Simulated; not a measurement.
These are results of DFT PBE, scalar-relativistic, plane waves, PAW, not measurements. Each cell gets a short relaxation within its symmetry: 420 eV, a coarse mesh through Γ, smearing of 0.15 eV, at most 16 steps to 0.08 eV/Å and 0.8 GPa. Magnetic atoms start with parallel moments. Energies are free energies per atom, good to about 0.1 eV/atom between metallic cells, end volumes are rough, and groups of ends are read at 0.1 Å.

Two unrelaxed guesses for LaTiF5:

A.

```yaml
crystal:
  lattice:
    - [4.89899, 0.00000, 0.00000]
    - [0.00000, 4.89899, 0.00000]
    - [0.00000, 0.00000, 5.17730]
  atoms:
    - { symbol: La, position: [0.00000, 0.00000, 0.00000] }
    - { symbol: Ti, position: [0.00000, 0.00000, 0.50000] }
    - { symbol: F, position: [0.64164, 0.00000, 0.50000] }
    - { symbol: F, position: [0.35836, 0.00000, 0.50000] }
    - { symbol: F, position: [0.00000, 0.35836, 0.50000] }
    - { symbol: F, position: [0.00000, 0.64164, 0.50000] }
    - { symbol: F, position: [0.50000, 0.50000, 0.00000] }
```

B.

```yaml
crystal:
  lattice:
    - [5.56289, 0.00000, 0.00000]
    - [0.00000, 5.56289, 0.00000]
    - [0.00000, 0.00000, 3.87718]
  atoms:
    - { symbol: La, position: [0.00000, 0.00000, 0.00000] }
    - { symbol: Ti, position: [0.50000, 0.50000, 0.50000] }
    - { symbol: F, position: [0.60579, 0.00000, 0.00000] }
    - { symbol: F, position: [0.39421, 0.00000, 0.00000] }
    - { symbol: F, position: [0.00000, 0.60579, 0.00000] }
    - { symbol: F, position: [0.00000, 0.39421, 0.00000] }
    - { symbol: F, position: [0.50000, 0.50000, 0.00000] }
```

Question: Does the order of the two change on relaxation?

Answer: As given, A is lower by 0.97 eV/atom. Relaxed, B is lower by 0.32 eV/atom, so the order turns round. A goes from P4/mmm at 17.8 Å³/atom to P4/mmm at 30.3 Å³/atom and gains 2.05 eV/atom. B goes from P4/mmm at 17.1 Å³/atom to P4/mmm at 26.7 Å³/atom and gains 3.34 eV/atom. The closest pair in A goes from F–F at 1.39 Å to Ti–F at 1.81 Å. The closest pair in B goes from F–F at 1.18 Å to Ti–F at 1.94 Å. At the end: counting F atoms around La and Ti (those within 1.25 times the shortest such distance or 1.15 times the sum of covalent radii, 1.27 where that leaves under three; a plus sign parts nearer from farther groups; the shortest distance is added where it exceeds 1.18 times the sum of covalent radii), A has La 8+4 from 3.5 Å, Ti 4 and B has La 4, Ti 2. The lowest end among all the guesses of this search lies 0.99 eV/atom under the better of the two.

Weakly bound directions are ill-defined at this level, which has no dispersion term (P4/mmm at 30.3 Å³/atom, P4/mmm at 26.7 Å³/atom), and this can change margins and order among such cells. Other magnetic orders may lie lower.

Of two of the runs behind this (PBE cell relaxation; inputs of 7 atoms), the shorter needed 1.8 min of wall time and the longer 2.4 min, on one thread of Intel Xeon Platinum 8259CL (Skylake/Cascade Lake). Launch command: `dft run input.yaml --threads 1 --pin off --max-ram 2560MiB --backend cpu --events-out ev --progress --plain --runs-dir out`. The hosts were shared with other jobs. The program was a development build.
